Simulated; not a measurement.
# Rh: a surface, (110), 2 layers

What do the surfaces of Rh (110), 2 layers cost, and how tightly do they hold an electron? The runs shown use LAPW. Companion runs by PAW are cited. Its runs: bulk in the slab's orientation (LAPW); the reference run (LAPW); atoms relaxed (LAPW); field of 0.3 V/Å along the normal (LAPW); no relativity (LAPW).

Computed with an electronic-structure code (DFT r²SCAN, with the methods named in each step, unless a step's input says otherwise).

## Step 1: The system as given

It takes space group Fm-3m (No. 225, cubic). Conventional cell: a = 3.801 Å, b = 3.801 Å, c = 3.801 Å, α = 90.00°, β = 90.00°, γ = 90.00°. Around Rh (site symmetry m-3m) lie 12 Rh at 2.69 Å.

Coordinates:

```xyz
2
Lattice="-1.9004 1.9004 0.0000 0.0000 0.0000 3.8007 1.9004 1.9004 0.0000" Properties=species:S:1:pos:R:3 pbc="T T T"
Rh    0.0000    0.0000    0.0000
Rh    0.0000    1.9004    1.9004
```

Atoms are numbered in the order of the input: Rh1, Rh2.

## Step 2: Bulk in the slab's orientation, LAPW

The input, input.yaml:

```yaml
crystal:
  lattice:
    - [-1.9003527924, 1.9003527924, 0.0]
    - [0.0, 0.0, 3.8007055848]
    - [1.9003527924, 1.9003527924, 0.0]
  atoms:
    - { symbol: Rh, position: [0.0, 0.0, 0.0] }
    - { symbol: Rh, position: [0.5, 0.5, 0.5] }
kpoints:
  mp_grid: { grid: [12, 9, 12] }
scf:
  occupations: { method: fermi_dirac, width: 0.08 }
hamiltonian:
  xc: r2scan
  pseudopotentials: { kind: all_electron, lapw: { basis_error: 0.001 } }
output:
  forces: true
  stress: true
  eigenvalues: true
```

The run is started by

```console
dft run input.yaml --threads 1 --pin off --max-ram 3584MiB --backend cpu --events-out ev --progress --plain --runs-dir out
```

Further steps of the session: Slab as cut, LAPW; Atoms relaxed, LAPW; Field of 0.3 V/Å along the normal, LAPW; No relativity, LAPW.

What does the calculation give? Wanted: surface energy; work function (for each run or level that gives them).

As calculated:

| quantity | value |
| --- | --- |
| surface energy (LAPW, relaxed) | 2.15 J/m² |
| work function (LAPW, relaxed) | 5.09 eV |
| surface energy (PAW, relaxed) | 2.15 J/m² |
| work function (PAW, relaxed) | 5.10 eV |

**Reading.** By LAPW the surface costs 2.65 J/m² as cut and 2.15 J/m² relaxed. The field of 0.3 V/Å along the normal induces a dipole of 0.065 e·Å per cell (LAPW). No relativity moves the work function by -0.02 eV (LAPW). The field of 0.3 V/Å along the normal induces a dipole of 0.066 e·Å per cell (PAW). Thickness wasn't converged, and no reconstruction was sought.

Time and hardware: 10 timed runs behind this needed 9.5 s to 3.4 min of wall time each (median 63 s), on one thread of Intel Xeon Platinum 8375C (Ice Lake). The hosts were shared with other jobs. The program was a development build.
